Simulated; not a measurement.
# Notes on a calculation: EuTe in the rocksalt structure

**The experiment.** The Crystallography Open Database holds a cell as deposited of cubic EuTe (space group Fm-3m), temperature not stated (1963): a = 6.584 Å, 35.68 Å³/atom.

Level of theory: DFT, PBEsol, scalar-relativistic, collinear spin; plane waves to 420 eV with PAW datasets, 8×8×8 k-mesh, Gaussian smearing of 0.05 eV; PAW files: the program's generated set soft_2.

The start was a prototype's sites filled with these elements; the Crystallography Open Database holds the compound in this structure.

Starting cell, 1 % over the database's volume:

```
Eu Te
1.0
     0.00000    3.30294    3.30294
     3.30294    0.00000    3.30294
     3.30294    3.30294    0.00000
Eu Te
1 1
Direct
  0.50000 0.50000 0.50000
  0.00000 0.00000 0.00000
```

Starting moments (μB, in the order of the atoms): 7.0, 0.0.

The first steps of the search for zero pressure:

```
run   level  k-mesh        kind  V (Å³/atom)  P (GPa)  gap on the mesh (eV)  largest moment (μB)
  1  PBEsol   8×8×8  fixed cell        36.03     -3.1                 metal                 6.86
  2  PBEsol   8×8×8  fixed cell        35.29     -2.6                 metal                 6.85
```

(1) At which volume does PBEsol reach zero pressure?

Answer:

(1) 32.55 Å³/atom, about 9.7 % under the start.

The steps that followed:

```
run   level  k-mesh        kind  V (Å³/atom)  P (GPa)  E − E(final) (meV/atom)  gap on the mesh (eV)  largest moment (μB)
  3  PBEsol   8×8×8  fixed cell        32.55      0.0                      0.0                 metal                 6.80
```

Cell and atoms are those of this level's equilibrium.

The final structure (symmetry read at 0.01 Å). It takes space group Fm-3m (No. 225, cubic). The conventional cell has a = 6.386 Å, b = 6.386 Å, c = 6.386 Å, α = 90.00°, β = 90.00°, γ = 90.00°. Eu (site symmetry m-3m) is surrounded by 6 Te at 3.19 Å. Te (site symmetry m-3m) has 6 Eu at 3.19 Å as nearest neighbours. (Neighbours are counted to 15 % beyond the shortest distance.)

- At the final geometry the gap, band path included, is zero (metallic) and the site spin moments are Eu 6.80; Te -0.06 μB.
- The equation of state gives B0 = 38 GPa and B0′ = 5.1.
- Against the elements' standard states, run alike and uncorrected, the formation energy is -1.71 eV/atom.
- The runs in the table took roughly 0.5 core-minutes.

**Reading the result.**

Formal charges Eu²⁺, Te²⁻ leave Eu²⁺ with an open 4f⁷ shell. Exchange should fill one spin channel of a half-filled shell and leave an insulator, so a metal points to the functional or the structure. The run still finds no gap: within 0.1 eV of the Fermi level the projected states are 81 % Eu 4f, 12 % Eu 5d.

Hund's first rule gives Eu²⁺ with 7 f electrons 7 unpaired spins, a spin moment of 7 μB; the run has 6.80 μB on Eu (atomic spheres) and 6.88 f electrons on orthogonalised orbitals. The moment is close to the ion's, so in this run the shell is localised and nearly fully polarised.

**Against experiment.** PBEsol gives 6.386 Å and 32.55 Å³/atom, −8.8 % in volume (−3.0 % in length) from the database's cell. That is a large miss for PBEsol, or the entry is off.

Without a U the 4f levels of Eu lie too near the Fermi level, so their share of the states there, and what hangs on it, is overstated. These numbers lack spin–orbit coupling. The run wasn't fully tested for a lower electronic state. Site moments are of spin, integrated over atomic spheres. Only parallel moments were tried, so the real magnetic order may be another.
